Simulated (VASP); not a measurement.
Wanted: the native input for a VASP 6.6.1 run.

```
Task                   : single point
Functional             : optB86b-vdW
Potentials or basis    : VASP PAW PBE potentials, release 64 (S, H)
Cutoff                 : 400 eV
k mesh                 : 1 × 1 × 1
Occupations            : gaussian, width 0.005 eV
Spin                   : no spin polarisation
Further INCAR settings : ALGO = Fast; EDIFF = 1e-06; ISYM = 0
```

The structure of SH2 lies in POSCAR:

```
H2S
1.0
   12.3255669104      0.0000000000      0.0000000000
    0.0000000000     12.8255669104      0.0000000000
    0.0000000000      0.0000000000     13.3255669104
S H
1 2
Direct
    0.5295000000      0.5111000000      0.4595000000
    0.5162000000      0.4313000000      0.5245000000
    0.4663000000      0.5743000000      0.5158000000
```

The input as run:

INCAR

```
SYSTEM = H2S
PREC     = Accurate       ! precision mode
ENCUT    = 400            ! plane-wave cutoff, eV
EDIFF    = 1E-6           ! SCF threshold, eV
ISMEAR   = 0              ! smearing method
SIGMA    = 0.005          ! smearing width, eV
LREAL    = .FALSE.        ! projectors in reciprocal space
LASPH    = .TRUE.         ! aspherical terms in the spheres
NELM     = 100            ! most SCF steps
ALGO     = Fast           ! electronic algorithm
ISIF     = 2              ! what is computed and relaxed
LWAVE    = .FALSE.        ! write WAVECAR
LCHARG   = .FALSE.        ! write CHGCAR
GGA      = MK             ! functional
LUSE_VDW = .TRUE.       
AGGAC    = 0.0          
PARAM1   = 0.1234       
PARAM2   = 1.0          
ISYM     = 0
```

KPOINTS

```
Automatic mesh
0
G
  1 1 1
  0 0 0
```

Potentials or basis: VASP PAW PBE potentials, release 64 (S, H).

Run with:

```bash
$ cat potpaw_PBE.64/S/POTCAR potpaw_PBE.64/H/POTCAR > POTCAR
$ mpirun -np 4 vasp_gam > vasp.out
```

Results of the run:

* Largest force: 0.031 eV/Å
* Gap between the frontier levels: 5.16 eV

Caveat: the PAW data sets were made with another functional, which shifts forces and pressure a little.

Run time: 4.3 min on 4 MPI ranks on Intel(R) Xeon(R) 6975P-C (Granite Rapids), with other jobs on the host, peak memory 1.1 GiB a rank.
